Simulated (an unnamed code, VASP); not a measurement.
This is a calculation of SnS for the unnamed code.

The input input.yaml:

```yaml
crystal:
  lattice:
    - [2.28523, -2.75952, 0.0]
    - [2.28523, 2.75952, 0.0]
    - [0.0, 0.0, 3.61376]
  atoms:
    - { symbol: Sn, position: [0.0, 0.0, 0.0] }
    - { symbol: S, position: [0.5, 0.5, 0.5] }
hamiltonian:
  xc: blyp
  pseudopotentials: { kind: paw }
kpoints:
  mp_grid: { grid: [8, 8, 7] }
scf:
  occupations: { method: fermi_dirac, width: 0.05 }
output:
  forces: true
  stress: true
  eigenvalues: true
relax:
  f_tol: 0.01
  max_steps: 40
  cell: { stress_tol: 0.05 }
```

Potentials or basis: unnamed-code PAW.

Command:

```console
$ dft run input.yaml --threads 2 --pin off --max-ram 5632MiB --backend cpu --events-out ev --progress --plain --runs-dir out
```

Q: Set up the same calculation for VASP 6.6.1. Potentials there: VASP PAW PBE potentials, release 64 (Sn_d, S).

A: As run (the cutoff follows the program's own potentials):

File INCAR:

```
  AGGAC = 1.0
  AGGAX = 1.0
  ALDAC = 0.0
  ALDAX = 1.0
  ALGO = Normal
  EDIFF = 1E-6
  EDIFFG = -0.01
  ENCUT = 600
  GGA = B5
  IBRION = 2
  ISIF = 3
  ISMEAR = -1
  LASPH = True
  LCHARG = False
  LREAL = False
  LWAVE = False
  NELM = 60
  NSW = 40
  PREC = Accurate
  SIGMA = 0.05
```

Contents of KPOINTS:

```
k-points
0
Gamma
  8 8 7
```

Contents of POSCAR:

```
SnS
1.0
    2.2852300000     -2.7595200000      0.0000000000
    2.2852300000      2.7595200000      0.0000000000
    0.0000000000      0.0000000000      3.6137600000
Sn S
1 1
Direct
    0.0000000000      0.0000000000      0.0000000000
    0.5000000000      0.5000000000      0.5000000000
```

Potentials or basis: VASP PAW PBE potentials, release 64 (Sn_d, S).

Command:

```console
$ cat potpaw_PBE.64/Sn_d/POTCAR potpaw_PBE.64/S/POTCAR > POTCAR
$ mpirun -np 1 vasp_std > vasp.out
```

Both were run:

|  | VASP | unnamed code | unnamed code less VASP |
| --- | --- | --- | --- |
| gap on the k mesh at the Fermi level, each at its own relaxed structure (eV) | none | none | - |
| relaxed volume (Å³/atom) | 31.85 | 34.36 | +2.510 |
| relaxed cell length with the largest relative difference (Å) | 4.435 | 4.718 | +0.2821 |
| energy change over the relaxation (meV/atom) | -93 | -100 | -6.7 |

A gap of «none» marks a metal or a gap that the smearing closes. One of these differences is far larger than is usual between the two programs; its cause wasn't traced.

Caveats: the volume moved by over 15 %; the PAW data sets were made with another functional, which shifts forces and pressure a little (VASP); the plane-wave basis is chosen anew once the cell has moved, so the energies of steps on either side of that aren't comparable (unnamed code); the PAW data sets come from PBE, with cores solved anew for the run's functional, which leaves a small shift of forces and pressure (unnamed code).

Cost of the runs:

- unnamed code: 36 s of wall time on 2 threads of an Arm Neoverse V2, started by `dft run input.yaml --threads 2 --pin off --max-ram 5632MiB --backend cpu --events-out ev --progress --plain --runs-dir out`.

Each run was timed once on a shared host, so it is rough. The unnamed code's time covers its whole relaxation, of 22 steps. The unnamed code was a development build. These times show the scale of the cost.
